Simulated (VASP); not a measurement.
# Settings for NbAs: vibrations from molecular dynamics

NbAs, I4_1md (no. 109), 72 atoms in the cell. PBE, molecular dynamics; PAW potentials Nb_pv, As (PBE set). VASP 6.6.1.

Wanted: mean frequency within 2 %; frequency under which 98 % lie within 3 %.

Ensemble: NVE; Target temperature (K): 700; Forces from: machine-learned force field; Force field trained on: 32 atoms, 2x2x1 mesh.

The series start from Atoms in the cell: 160; Length of the run (fs): 24576; Time step (fs): 3; Steps between frames: 4. Each series keeps the choices made before it, and each single choice may use up half of a tolerance. Times cover all steps of a run.

## Atoms in the cell

| Atoms in the cell | Mean frequency (THz) | Frequency under which 98 % lie (THz) | Time (s) |
|---|---|---|---|
| 72 | 6.288 | 9.119 | 38 |
| 128 | 6.331 | 9.078 | 71 |
| 160 | 6.329 | 9.16 | 95 |
| 400 | 6.333 | 9.119 | 218 |
| 576 (reference) | 6.273 | 9.119 | 314 |

Chosen: 72, the loosest value from which every tighter one stays within half of the tolerance.

## Length of the run (fs)

| Length of the run (fs) | Mean frequency (THz) | Frequency under which 98 % lie (THz) | Time (s) |
|---|---|---|---|
| 1536 | 6.206 | 9.186 | 14 |
| 6144 | 6.361 | 9.132 | 17 |
| 12288 | 6.423 | 9.205 | 24 |
| 24576 | 6.288 | 9.119 | 38 |
| 60000 (reference) | 6.314 | 9.135 | 92 |

Chosen: 24576.

## Time step (fs)

| Time step (fs) | Mean frequency (THz) | Frequency under which 98 % lie (THz) | Time (s) |
|---|---|---|---|
| 9 | 6.231 | 9.178 | 26 |
| 6 | 6.257 | 9.164 | 25 |
| 4.5 | 6.28 | 9.123 | 27 |
| 3 | 6.288 | 9.119 | 38 |
| 1.5 (reference) | 6.302 | 9.117 | 55 |

Chosen: 6.

## Steps between frames

| Steps between frames | Mean frequency (THz) | Frequency under which 98 % lie (THz) | Time (s) |
|---|---|---|---|
| 16 | 3.837 | 5.147 | 17 |
| 8 | 5.967 | 8.969 | 20 |
| 4 | 6.257 | 9.164 | 25 |
| 2 (reference) | 6.327 | 9.16 | 25 |

Chosen: 2; the next looser run is off by more than half of the tolerance, so convergence isn't shown beyond this value.

## All choices together

| Input | Mean frequency (THz) | Frequency under which 98 % lie (THz) | Time (s) |
|---|---|---|---|
| thermostat left on, frames every 10 steps (naive) | 7.956 | 16.02 | 74 |
| chosen settings | 6.327 | 9.16 | 25 |
| reference settings throughout | 6.321 | 9.117 | 862 |

The chosen settings stay within the tolerance of the reference run, but the reference itself isn't shown to be converged in: Steps between frames.

## The input

INCAR.step1:
```
ML_LMLFF = True ; ML_MODE = run
IBRION = 0 ; ISYM = 0
ML_OUTBLOCK = 10 ; TEBEG = 700
TEEND = 700 ; MDALGO = 3
LANGEVIN_GAMMA = 10 10 ; ISIF = 2
NSW = 3000 ; POTIM = 3.0
RANDOM_SEED = 117629 0 0
```

INCAR.step2:
```
ML_LMLFF = True ; ML_MODE = run
IBRION = 0 ; ISYM = 0
ML_OUTBLOCK = 2 ; TEBEG = 700
TEEND = 700 ; MDALGO = 1
ANDERSEN_PROB = 0.0 ; ISIF = 2
NSW = 4096 ; POTIM = 6.0
RANDOM_SEED = 117629 0 0
```

KPOINTS:
```
k-points
0
Gamma
  1 1 1
```

POSCAR.step1:
```
NbAs
1.0
   10.3551000000      0.0000000000      0.0000000000
    0.0000000000     10.3551000000      0.0000000000
    0.0000000000      0.0000000000     11.6800000000
Nb As
36 36
Direct
    0.0000000000      0.1666666667      0.7500000000
    0.0000000000      0.5000000000      0.7500000000
    0.0000000000      0.8333333333      0.7500000000
    0.3333333333      0.1666666667      0.7500000000
    0.3333333333      0.5000000000      0.7500000000
    0.3333333333      0.8333333333      0.7500000000
    0.6666666667      0.1666666667      0.7500000000
    0.6666666667      0.5000000000      0.7500000000
    0.6666666667      0.8333333333      0.7500000000
    0.1666666667      0.1666666667      0.0000000000
    0.1666666667      0.5000000000      0.0000000000
    0.1666666667      0.8333333333      0.0000000000
    0.5000000000      0.1666666667      0.0000000000
    0.5000000000      0.5000000000      0.0000000000
    0.5000000000      0.8333333333      0.0000000000
    0.8333333333      0.1666666667      0.0000000000
    0.8333333333      0.5000000000      0.0000000000
    0.8333333333      0.8333333333      0.0000000000
    0.1666666667      0.0000000000      0.2500000000
    0.1666666667      0.3333333333      0.2500000000
    0.1666666667      0.6666666667      0.2500000000
    0.5000000000      0.0000000000      0.2500000000
    0.5000000000      0.3333333333      0.2500000000
    0.5000000000      0.6666666667      0.2500000000
    0.8333333333      0.0000000000      0.2500000000
    0.8333333333      0.3333333333      0.2500000000
    0.8333333333      0.6666666667      0.2500000000
    0.0000000000      0.0000000000      0.5000000000
    0.0000000000      0.3333333333      0.5000000000
    0.0000000000      0.6666666667      0.5000000000
    0.3333333333      0.0000000000      0.5000000000
    0.3333333333      0.3333333333      0.5000000000
    0.3333333333      0.6666666667      0.5000000000
    0.6666666667      0.0000000000      0.5000000000
    0.6666666667      0.3333333333      0.5000000000
    0.6666666667      0.6666666667      0.5000000000
    0.0000000000      0.1666666667      0.1660000000
    0.0000000000      0.5000000000      0.1660000000
    0.0000000000      0.8333333333      0.1660000000
    0.3333333333      0.1666666667      0.1660000000
    0.3333333333      0.5000000000      0.1660000000
    0.3333333333      0.8333333333      0.1660000000
    0.6666666667      0.1666666667      0.1660000000
    0.6666666667      0.5000000000      0.1660000000
    0.6666666667      0.8333333333      0.1660000000
    0.0000000000      0.0000000000      0.9160000000
    0.0000000000      0.3333333333      0.9160000000
    0.0000000000      0.6666666667      0.9160000000
    0.3333333333      0.0000000000      0.9160000000
    0.3333333333      0.3333333333      0.9160000000
    0.3333333333      0.6666666667      0.9160000000
    0.6666666667      0.0000000000      0.9160000000
    0.6666666667      0.3333333333      0.9160000000
    0.6666666667      0.6666666667      0.9160000000
    0.1666666667      0.0000000000      0.6660000000
    0.1666666667      0.3333333333      0.6660000000
    0.1666666667      0.6666666667      0.6660000000
    0.5000000000      0.0000000000      0.6660000000
    0.5000000000      0.3333333333      0.6660000000
    0.5000000000      0.6666666667      0.6660000000
    0.8333333333      0.0000000000      0.6660000000
    0.8333333333      0.3333333333      0.6660000000
    0.8333333333      0.6666666667      0.6660000000
    0.1666666667      0.1666666667      0.4160000000
    0.1666666667      0.5000000000      0.4160000000
    0.1666666667      0.8333333333      0.4160000000
    0.5000000000      0.1666666667      0.4160000000
    0.5000000000      0.5000000000      0.4160000000
    0.5000000000      0.8333333333      0.4160000000
    0.8333333333      0.1666666667      0.4160000000
    0.8333333333      0.5000000000      0.4160000000
    0.8333333333      0.8333333333      0.4160000000
```

Commands (each step's output is kept before the next begins):
```
cat potpaw_PBE.64/Nb_pv/POTCAR potpaw_PBE.64/As/POTCAR > POTCAR
cp ../ML_FF ML_FF
cp INCAR.step1 INCAR
cp POSCAR.step1 POSCAR
mpirun -np 8 vasp_std > vasp.out
cp CONTCAR POSCAR
cp ../ML_FF ML_FF
cp INCAR.step2 INCAR
mpirun -np 8 vasp_std > vasp.out
```

Limits: the forces come from a machine-learned force field (ML_FF) trained on 32 atoms, 2x2x1 mesh in a run that isn't shown, not from a calculation at each step.

The chosen input took VASP 6.6.1 25 s on 8 cores (Intel Xeon 6975P-C (Granite Rapids)), a shared host.
